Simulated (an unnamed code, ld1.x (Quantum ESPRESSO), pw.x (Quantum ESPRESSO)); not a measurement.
# Equation-of-state test of one TM potential (palladium)

palladium, norm-conserving Troullier–Martins (Kleinman–Bylander form), made with ld1.x (Quantum ESPRESSO) 7.5 (PBEsol, scalar-relativistic). Core [Kr], reference 4d9 5s0 5p0 (charge +1). Waves: 5s (bound, empty): rc 2.45 bohr; 4d (bound): rc 1.90 bohr; 5p (bound, empty): rc 3.10 bohr. Local part: the p channel. Core correction: Bessel-smoothed model core, default radius (core density twice the valence density).

Atomic tests: cutoffs needed: 55 Ry and 80 Ry (the cutoffs (Ry, on a coarse ladder) from which the occupation-weighted sum of valence levels, in a spherical-Bessel basis at the reference potential, stays within 10 and 1 mRy of its value at 400 Ry); ghost test: no extra level below or beside the all-electron valence levels (s, d, p, f tested) (spherical-Bessel basis up to 400 Ry, 20 bohr box); configuration tests: 1 of 7 tests not solved or not reliable.

Crystal test: bcc Pd in pw.x 7.5, no spin, 15³ k-points, Fermi–Dirac smearing 0.01 Ry, cutoffs 100/400 Ry. The reference is all-electron LAPW (unnamed code) with the same functional, mesh and smearing; V0 and B0 come from Birch–Murnaghan fits to the pressures at five volumes. Errors are pseudo minus all-electron; Δ is the rms difference of the E(V) curves that follow from these fits, minima aligned, over ±6 % about the mean V0. Mesh and smearing are coarse, so the numbers serve the comparison and aren't converged zero-temperature values; the lattice is a test structure that the element need not adopt.

```
V (Å³/atom)  P all-electron (GPa)  P pseudo (GPa)
     13.972                 11.37           38.64
     14.339                  5.15           29.44
     14.707                 -0.15           21.56
     15.075                 -4.67           14.80
     15.442                 -8.50            8.98
```

All-electron: a0 = 3.086 Å (V0 = 14.70 Å³/atom), B0 = 196.2 GPa.

Pseudopotential: mean pressure error (GPa): +22.04. The pressure does not cross zero within the volumes sampled, so no fit is given. The largest radius (3.10 bohr) exceeds half the bond length (2.53 bohr), so the spheres overlap, which is one possible source of error among others. This is a poor potential for the solid. Atomic configuration tests: 1 of 7 tests not solved or not reliable.

Question: At the middle volume, how do free energy and pressure move when the wave cutoff is lowered (ecutrho kept at four times it)?

Answer:

| cutoff (Ry) | shift of F (meV/atom) | shift of P (GPa) |
| --- | --- | --- |
| 45 | +727.9 | -56.92 |
| 60 | +16.9 | -0.74 |
| 80 | +8.2 | -0.23 |

Input at the middle volume:

```
&control
  calculation='scf', prefix='x', pseudo_dir='./', outdir='./tmp', tstress=.true., disk_io='none'
/
&system
  ibrav=0, nat=1, ntyp=1, ecutwfc=100, ecutrho=400, nbnd=12,
  occupations='smearing', smearing='fd', degauss=0.01
/
&electrons
  conv_thr=1e-09, mixing_beta=0.4, electron_maxstep=70
/
ATOMIC_SPECIES
Pd 1.0 Pd.UPF
CELL_PARAMETERS angstrom
  -1.54343390 1.54343390 1.54343390
  1.54343390 -1.54343390 1.54343390
  1.54343390 1.54343390 -1.54343390
ATOMIC_POSITIONS crystal
Pd 0.0000 0.0000 0.0000
K_POINTS automatic
15 15 15 0 0 0
```

```bash
pw.x < Pd.scf.in > Pd.scf.out
```

Lines of the output:

```
Message from routine setup:
     using ibrav=0 with symmetry is DISCOURAGED, use correct ibrav instead
     lattice parameter (alat)  =       5.0518  a.u.
     unit-cell volume          =      99.2478 (a.u.)^3
     number of electrons       =        10.00
     number of Kohn-Sham states=           12
     kinetic-energy cutoff     =     100.0000  Ry
     charge density cutoff     =     400.0000  Ry
     scf convergence threshold =      1.0E-09
     Exchange-correlation= PBESOL
     number of k points=   120  Fermi-Dirac smearing, width (Ry)=  0.0100
     iteration #  1     ecut=   100.00 Ry     beta= 0.40
     total energy              =     -78.81264509 Ry
     estimated scf accuracy    <       1.43349446 Ry
     iteration #  2     ecut=   100.00 Ry     beta= 0.40
     total energy              =     -79.02360708 Ry
     estimated scf accuracy    <       0.01432965 Ry
     iteration #  3     ecut=   100.00 Ry     beta= 0.40
     total energy              =     -79.02683659 Ry
     estimated scf accuracy    <       0.00023506 Ry
     iteration #  4     ecut=   100.00 Ry     beta= 0.40
     total energy              =     -79.02685790 Ry
     estimated scf accuracy    <       0.00009014 Ry
     iteration #  5     ecut=   100.00 Ry     beta= 0.40
     total energy              =     -79.02687225 Ry
     estimated scf accuracy    <       0.00000016 Ry
     iteration #  6     ecut=   100.00 Ry     beta= 0.40
     total energy              =     -79.02687200 Ry
     estimated scf accuracy    <       0.00000065 Ry
     iteration #  7     ecut=   100.00 Ry     beta= 0.40
     total energy              =     -79.02687217 Ry
     estimated scf accuracy    <       0.00000002 Ry
     iteration #  8     ecut=   100.00 Ry     beta= 0.40
     total energy              =     -79.02687217 Ry
     estimated scf accuracy    <          1.9E-09 Ry
     iteration #  9     ecut=   100.00 Ry     beta= 0.40
     the Fermi energy is    14.5019 ev
!    total energy              =     -79.02687217 Ry
     estimated scf accuracy    <          5.0E-11 Ry
     smearing contrib. (-TS)   =      -0.00505868 Ry
     The total energy is F=E-TS. E is the sum of the following terms:
     one-electron contribution =      10.09083081 Ry
     hartree contribution      =       7.37593109 Ry
     xc contribution           =     -34.10173114 Ry
     ewald contribution        =     -62.38684425 Ry
     convergence has been achieved in   9 iterations
          total   stress  (Ry/bohr**3)                   (kbar)     P=      215.60
     Message from routine punch:
     Nothing written, as per user request (disk_io='none')
```

The run at the middle volume (120 k-points, 9 iterations) took about 26 s on one core of a shared host (Neoverse-V2, 32 threads, 247 GiB, load 9).
